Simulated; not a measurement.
The elements of this relaxed trial crystal are hidden behind letters.

```
lattice vectors (Å)
   1.4991    0.8655    3.8897
  -1.4991    0.8655    3.8897
   0.0000   -1.7310    3.8897
fractional positions
X 0.0000 0.0000 0.0000
Z 0.1914 0.1914 0.1914
Z 0.8086 0.8086 0.8086
```

Computed with an electronic-structure code, DFT PBE, scalar-relativistic, plane waves, PAW. Cutoff 420 eV, Γ-centred 12×12×12 mesh (3-atom cell), Gaussian smearing of 0.10 eV, no spin polarisation.

| Property | Result |
| --- | --- |
| Space group | R-3m (No. 166) |
| Conventional cell | a = 2.998 Å, c = 11.669 Å |
| Volume per atom | 10.09 Å³ |
| Density | 3.81 g/cm³ |
| Energy over the elements | −0.28 eV/atom |
| Gap on the 12×12×12 mesh of the 3-atom cell | 0 eV (a metal) |

Energies are uncorrected and count from the elements' standard states at the same level.

Question: X is a d-block element of period 4 and Z is a p-block element of period 2. Which elements are they?

Answer: X = Ti, Z = B, so the formula is TiB2. Density times volume gives a mean mass of 3.81 × 10.09/1.6605 = 23.2 u per atom, and this set has 23.2 u. Among the elements that the hints allow, noble gases aside, only these give it. Ti has 2 B at 2.23 Å and 6 B at 2.40 Å; B is surrounded by 3 B at 1.82 Å, 1 Ti at 2.23 Å and 3 Ti at 2.40 Å.

A structure relaxed within its symmetry needn't be a true minimum. Another cell of the same search, in P6/mmm, lies 0.79 eV/atom lower, so this cell isn't the stable form at this level.

Wall-clock times with 3 atoms in the input, where recorded: PBE single point, 4.3 s; PBE cell relaxation (3 runs), 13 to 23 s each. They ran on one thread of Arm Neoverse V1. Launch command: `dft run input.yaml --threads 1 --pin off --max-ram 2560MiB --backend cpu --events-out ev --progress --plain --runs-dir out`. This isn't a like-for-like benchmark. The hosts were shared with other jobs. The program was a development build.
